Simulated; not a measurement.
# Na2Al2Ge2I: reading a single point

```
Na Ge Al I
1.0
     4.75377    0.07824    0.02684
     0.07824    4.64599   -0.00026
     0.04786   -0.00047    8.67246
Na Ge Al I
2 2 2 1
Cartesian
  1.3119 1.1121 5.4120
  3.7891 3.4785 3.2670
  1.1816 1.1915 1.8766
  3.7242 3.3877 6.8008
  3.5793 1.2427 8.5953
  1.4606 3.6337 0.0383
  3.6132 1.1132 4.4499
```

Level: PBE, no spin polarisation; 420 eV; 4×4×2 (shifted by 0.5, 0.5, 0.5 steps) mesh; fermi-dirac occupations (width 0.1 eV); the program, fixed geometry.

(1) Is there a gap?

(2) What is the formation energy?

(3) Which atom feels the largest force, and which way?

(4) Describe some of the short contacts.

Origin: a cell with a point defect, so it need not be a known compound. Caveats: odd electron count without spin polarisation, so a magnetic state may lie lower; the k mesh is coarse if the cell is a metal; atoms or cell far from equilibrium.

Results:

(1) It is a metal, with about 3.7 states/eV a cell as the mean within 0.25 eV of the Fermi level, mostly Ge p (63 %) and Al p (20 %).

(2) 0.21 eV an atom against the elements' usual phases (free molecules for gases, crystals otherwise, with no correction for O₂ or N₂), so at this geometry it isn't bound against them. Relaxing would lower it.

(3) The largest is on Na1: 1.98 eV/Å, components (-0.98, 0.02, 1.73). It makes 142° with the line to a nearest neighbour, I7 at 2.49 Å, pointing away from it.

(4) Na–I at 2.49 Å: least valence density 0.26 e/Å³ and ELF 0.08 there. Ge–I at 3.27 Å: least valence density 0.15 e/Å³ and ELF 0.20 there. Ge–Al at 2.80 Å is left out, since its least density falls inside a PAW sphere. Al–Al at 3.12 Å is left out, since its least density falls inside a PAW sphere. Both are smooth PAW fields, read partly inside the augmentation spheres.

Run time: the run behind this (7 atoms in its input) took 58 s (wall time) on 2 threads of Arm Neoverse N1. Command: `dft run input.yaml --threads 2 --pin off --max-ram 2560MiB --backend cpu --events-out ev --progress --plain --runs-dir out`. The host was shared, and the program was a development build.
